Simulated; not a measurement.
CuO:

```
CELL_PARAMETERS angstrom
3.28802 0.00000 0.00000
-1.64401 2.84751 0.00000
0.00000 0.00000 5.38502
ATOMIC_POSITIONS crystal
Cu 0.66667 0.33333 0.00000
Cu 0.33333 0.66667 0.50000
O 0.66667 0.33333 0.62520
O 0.33333 0.66667 0.12520
```

Measurements of this composition are mostly on another form, of space group No. 15.

Base run:

| Quantity | Value |
| --- | --- |
| Program | unnamed code |
| Functional | LDA |
| Potentials or basis | built-in PAW |
| Cutoff | 420 eV (not typed: the program's choice for these potentials) |
| k mesh | 9 × 9 × 5 |
| Occupations | fermi-dirac, width 0.05 eV |
| Spin | no spin polarisation |

Its results: band gap on the k mesh none (metal or under the smearing width); pressure -20.2 GPa; largest force 0.066 eV/Å.

Question: After a change of settings the same cell gave: band gap on the k mesh none (metal or under the smearing width); pressure -4.7 GPa; largest force 0.076 eV/Å. Which change was it?
A. functional from LDA to RPBE
B. functional from LDA to PBE; k mesh from 9 × 9 × 5 to 5 × 5 × 3
C. functional from LDA to PBE; k mesh from 9 × 9 × 5 to 13 × 13 × 7
D. functional from LDA to PBE; cutoff from 420 eV (not typed: the program's choice for these potentials) to 300 eV

Answer: A.

RPBE binds less tightly than LDA, so the same cell stands under more pressure.

Caveats: the run has no spin polarisation; semilocal functionals often make such compounds metallic where correlation or magnetic order opens a gap, which also shifts bond lengths; the PAW data sets come from PBE, with cores solved anew for the run's functional, which leaves a small shift of forces and pressure; so large a pressure means that the cell lies far from this level's equilibrium, or that cutoff or potentials fall short (some runs).

Time and hardware: 13 timed runs behind this (inputs of 4 atoms) needed 0.53 to 19 s of wall time each (median 6.7 s), on 2 threads of Arm Neoverse V1 or Arm Neoverse V2. Among them: PBE single point (4 runs), 0.53 to 3.9 s each; PBE band structure, 6.4 s; RPBE band structure, 6.6 s; PBE+U band structure, 8 s. Launch command: `dft run input.yaml --threads 2 --pin off --max-ram 5632MiB --backend cpu --events-out ev --progress --plain --runs-dir out`. This isn't a like-for-like benchmark. The hosts were shared with other jobs. The program was a development build.
